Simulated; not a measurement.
The calculation used DFT PBE, scalar-relativistic, plane waves, PAW. All cells share a 420 eV cutoff and Γ-centred k meshes spaced at most about 0.3 Å⁻¹ (about 0.25 or finer for metals, 2π included). No spin polarisation.

All energies are static (0 K, no zero-point motion).

Two relaxed structures of Hf2Cl5:

A.

```yaml
crystal:
  lattice:
    - [2.51365, -7.27418, 0.00000]
    - [2.51365, 7.27418, 0.00000]
    - [0.00000, 0.00000, 4.97950]
  atoms:
    - { symbol: Hf, position: [0.17768, 0.82232, 0.00000] }
    - { symbol: Hf, position: [0.82232, 0.17768, 0.00000] }
    - { symbol: Cl, position: [0.17070, 0.82930, 0.50000] }
    - { symbol: Cl, position: [0.82930, 0.17070, 0.50000] }
    - { symbol: Cl, position: [0.00000, 0.00000, 0.00000] }
    - { symbol: Cl, position: [0.35399, 0.64601, 0.00000] }
    - { symbol: Cl, position: [0.64601, 0.35399, 0.00000] }
```

B.

```yaml
crystal:
  lattice:
    - [5.29140, 0.00000, 0.00000]
    - [0.00000, 4.97949, 0.00000]
    - [-1.52080, 0.00000, 7.37585]
  atoms:
    - { symbol: Hf, position: [0.36797, 0.00000, 0.15307] }
    - { symbol: Hf, position: [0.63203, 0.00000, 0.84693] }
    - { symbol: Cl, position: [0.33675, 0.50000, 0.16969] }
    - { symbol: Cl, position: [0.66325, 0.50000, 0.83031] }
    - { symbol: Cl, position: [0.86321, 0.00000, 0.17808] }
    - { symbol: Cl, position: [0.13679, 0.00000, 0.82192] }
    - { symbol: Cl, position: [0.50000, 0.00000, 0.50000] }
```

Task: Which would you expect to be lower, and how large is the difference?

Result: B is lower, by 8 meV/atom. A has space group Cmmm (No. 65), 26.0 Å³/atom and no gap on its mesh; B has space group P2/m (No. 10), 27.8 Å³/atom and no gap. The lower one is the more open, so pressure narrows the difference. In A, around Hf lie 6 Cl at 2.49–2.58 Å and 2 Hf at 3.28 Å; Cl on a site of symmetry m2m has 2 Hf at 2.49 Å; around Cl on a site of symmetry mmm lie 2 Hf at 2.58 Å; 1 more site not described. In B, Hf is surrounded by 6 Cl at 2.50–2.72 Å and 1 Hf at 2.93 Å; Cl on a site of symmetry m has 2 Hf at 2.50 Å; Cl on a second site of symmetry m has 3 Hf at 2.55–2.72 Å; 1 more site not described. Both come from invented guesses. The lowest form computed isn't among them: it has space group C2/m (No. 12), 30.1 Å³/atom and lies 27 meV/atom below the best shown.

The k mesh leaves some 4 meV/atom of noise in the energy of each metallic cell. These runs have no spin–orbit coupling, which can matter for Hf. In Cmmm, P2/m an odd number of electrons in the primitive cell allows no gap without spin; a larger cell or a magnetic state could open one. A magnetic state wasn't ruled out in cells without spin, among them Cmmm, P2/m. Cells relaxed within their symmetry can be saddle points. Some types were kept out of the candidates beforehand, so the set may lack a known form.
